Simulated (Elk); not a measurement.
# Band table of Bi (bcc type), speed of light × 100

```yaml
crystal:
  lattice:
    - [-2.00000, 2.00000, 2.00000]
    - [2.00000, -2.00000, 2.00000]
    - [2.00000, 2.00000, -2.00000]
  atoms:
    - { symbol: Bi, position: [0.00000, 0.00000, 0.00000] }
```

This is a prototype cell at a chosen volume, and whether it is the ground state is a separate question.

Level of theory: DFT with LDA, non-relativistic, in Elk 11.2.3 (with local patches); a Γ-centred 14×14×14 k mesh, Fermi–Dirac smearing of 0.082 eV, R·Kmax = 7.5, lmax = 8, sphere radii Bi 2.60 bohr, no spin polarisation. all-electron APW+lo with Dirac cores.

This run: bcc, speed of light scaled by 100.

The speed of light is scaled for the sake of the experiment: × 100 is the non-relativistic limit, where spin–orbit splittings vanish.

Elk's basis wasn't converged run by run.

Path points, in fractions of the reciprocal vectors: Γ (0.000, 0.000, 0.000), H (0.500, -0.500, 0.500), N (0.000, 0.000, 0.500), P (0.250, 0.250, 0.250). The distance column jumps between branches of the path. Levels in eV from the Fermi level; bands 6 to 11, counted from the lowest band of the run. The gap is zero.

```
# k(1/Å) point b6 b7 b8 b9 b10 b11
0.000 Γ -11.42 5.12 5.12 5.12 10.12 10.12
0.224 - -11.22 4.24 4.44 4.44 8.58 9.33
0.449 - -10.63 2.57 2.94 2.94 6.79 9.62
0.673 - -9.66 0.98 1.34 1.34 5.31 10.63
0.898 - -8.33 -0.28 -0.05 -0.05 4.19 9.91
1.122 - -6.71 -1.17 -1.10 -1.10 3.39 6.59
1.346 - -5.05 -1.75 -1.75 -1.74 2.92 3.93
1.571 H -4.17 -1.97 -1.97 -1.97 2.76 2.76
1.793 - -4.90 -2.53 -1.75 -1.13 3.21 3.65
2.015 - -5.96 -3.55 -1.13 0.17 4.58 5.66
2.237 - -6.79 -4.44 -0.18 1.40 6.62 8.21
2.459 - -7.30 -5.02 0.88 2.60 7.11 7.40
2.682 N -7.47 -5.22 1.44 3.32 6.29 6.54
2.904 - -8.44 -3.88 1.68 3.47 6.42 6.68
3.126 - -9.70 -1.52 2.35 3.88 6.81 7.11
3.348 - -10.65 1.17 3.37 4.45 7.51 7.83
3.570 - -11.22 3.78 4.51 4.94 8.59 8.86
3.792 Γ -11.42 5.12 5.12 5.12 10.12 10.12
4.019 - -11.22 3.72 4.68 4.68 8.75 8.75
4.246 - -10.62 1.35 3.27 3.27 8.66 8.66
4.472 - -9.63 -0.84 1.49 1.49 9.64 9.64
4.699 - -8.32 -2.53 -0.17 -0.17 11.21 11.21
4.926 - -6.98 -3.39 -1.55 -1.55 13.11 13.11
5.153 P -6.48 -2.59 -2.59 -2.59 14.78 14.78
5.379 - -6.61 -3.24 -3.24 -0.41 11.82 13.05
5.606 - -6.65 -3.50 -3.50 2.11 8.77 10.06
5.833 - -6.39 -3.37 -3.37 3.11 7.39 7.39
6.059 - -5.79 -2.91 -2.91 1.25 5.14 5.14
6.286 - -4.88 -2.30 -2.30 -0.84 3.45 3.45
6.513 H -4.17 -1.97 -1.97 -1.97 2.76 2.76
7.873 P -6.48 -2.59 -2.59 -2.59 14.78 14.78
8.070 - -6.68 -3.72 -2.10 -1.18 12.74 12.89
8.266 - -7.07 -4.55 -0.89 0.46 9.90 10.29
8.462 - -7.36 -5.05 0.58 2.20 7.47 7.88
8.659 N -7.47 -5.22 1.44 3.32 6.29 6.54
```

Run time: the Elk run behind this took 14 s of wall time on one thread of Intel Xeon 6975P-C (Granite Rapids). The command was `OMP_NUM_THREADS=1 elk`. The host was shared with other jobs, which can slow a run.
